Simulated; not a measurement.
Trial structure of CaIr2, not yet relaxed:

```xyz
3
Lattice="3.3671 0.0000 0.0000 -1.6835 2.9160 0.0000 0.0000 0.0000 4.6194" Properties=species:S:1:pos:R:3 pbc="T T T"
Ca    0.0000    0.0000    0.0000
Ir    0.0000    1.9440    1.1548
Ir    1.6835    0.9720    3.4645
```

Level of theory: DFT PBE, scalar-relativistic, plane waves, PAW. Plane waves to 420 eV, a k mesh through Γ of 6×6×4 on the computed 3-atom cell and Gaussian smearing (0.10 eV); no spin polarisation.

Energies over the elements count from the elements' standard structures at the same level, with no fitted energy shifts.

**Question.** How far from equilibrium is it?

**Answer.** The pressure is 64.6 GPa (the mean over three directions, positive in compression), the largest force is 8.30 eV/Å, and the energy is +3.25 eV/atom against the elements. The shortest distance is 2.26 Å.

**Question.** How much does it gain on relaxing, and where does it end?

**Answer.** Relaxing gains about 3.4 eV/atom (the start's value is from the coarse mesh, so the gain is rough) in 22 ionic steps and ends at −0.14 eV/atom on the finer mesh. The symmetry goes from P-3m1 (No. 164) to P6/mmm (No. 191). The end has the AlB2 type. The volume per atom grows by 46.7 %, from 15.1 to 22.2 Å³. The shortest distance goes from 2.26 Å (Ca–Ir) to 2.43 Å (Ir–Ir). Conventional cell: a = 4.202 Å, c = 4.351 Å. Ca has 12 Ir at 3.26 Å; Ir has 3 Ir at 2.43 Å and 6 Ca at 3.26 Å.

The last run used a 12×12×10 mesh (in the run's order of axes) for its 3-atom cell and Gaussian smearing of 0.10 eV. Spin–orbit coupling, which can matter for Ir, is left out. The relaxation can't lower the symmetry of the start. Symmetry constrained the relaxation, so the result can be a saddle point.

Wall time of the runs with 3 atoms in the input, where recorded: PBE single point (2 runs), 1.4 to 8.2 s each; PBE cell relaxation (2 runs), 34 to 39 s each. They ran on one thread of Arm Neoverse V2. Launch command: `dft run input.yaml --threads 1 --pin off --max-ram 2560MiB --backend cpu --events-out ev --progress --plain --runs-dir out`. The times give a sense of scale, and aren't a controlled comparison. The hosts were shared, so the times are rough. The program was a development build.
